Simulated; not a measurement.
Computed with DFT PBE, scalar-relativistic, plane waves, PAW. All cells share a 420 eV cutoff and Γ-centred k meshes spaced at most about 0.3 Å⁻¹ (about 0.25 or finer for metals, 2π included). No spin polarisation in the final relaxations.

All energies are static (0 K, no zero-point motion).

Two forms of BeSeS3 were relaxed alike.

A. Space group R3m (No. 160), trigonal, a = 6.599 Å, c = 11.595 Å. Be is surrounded by 3 S at 2.05 Å; Se is surrounded by 3 S at 2.24 Å; around S lie 1 Be at 2.05 Å and 1 Se at 2.24 Å.

B. Space group Amm2 (No. 38), orthorhombic, a = 3.527 Å, b = 7.951 Å, c = 11.052 Å. Be has 4 S at 2.13 Å; Se is surrounded by 2 S at 2.23 Å; S on a site of symmetry m is surrounded by 2 Be at 2.13 Å and 1 S at 2.39 Å; around S on a site of symmetry mm2 lie 2 Se at 2.23 Å.

Question: Which form is favoured at zero pressure, and by what margin per atom?

Answer: B is lower, by 28 meV/atom. A has space group R3m (No. 160), 29.2 Å³/atom and no gap on its mesh; B has space group Amm2 (No. 38), 31.0 Å³/atom and no gap. Counting S or Se atoms around Be (for each partner element, those within 1.25 times its shortest distance or 1.15 times the sum of covalent radii, where it is the nearest in units of that sum or under 1.3), A has Be 3 and B has Be 4. B holds S–S pairs (shortest 2.39 Å); in A the shortest S–S distance is 3.24 Å. Even the lower one lies +0.11 eV/atom against the reference forms of the elements (uncorrected), so neither is stable at this level. Both come from invented guesses.

No dispersion correction is applied, so the spacing and binding between layers, chains or molecules are poorly described (R3m, Amm2), and this can change margins and order among such cells. The zero gap of R3m may come from the functional, which often closes small gaps. Cells relaxed within their symmetry can be saddle points.

Of two of the runs behind this (PBE cell relaxation; inputs of 5 atoms), the shorter needed 14 s of wall time and the longer 3.9 min, on one thread of Intel Xeon 6975P-C (Granite Rapids). Launch command: `dft run input.yaml --threads 1 --pin off --max-ram 2560MiB --backend cpu --events-out ev --progress --plain --runs-dir out`. The hosts were shared with other jobs. The program was a development build.
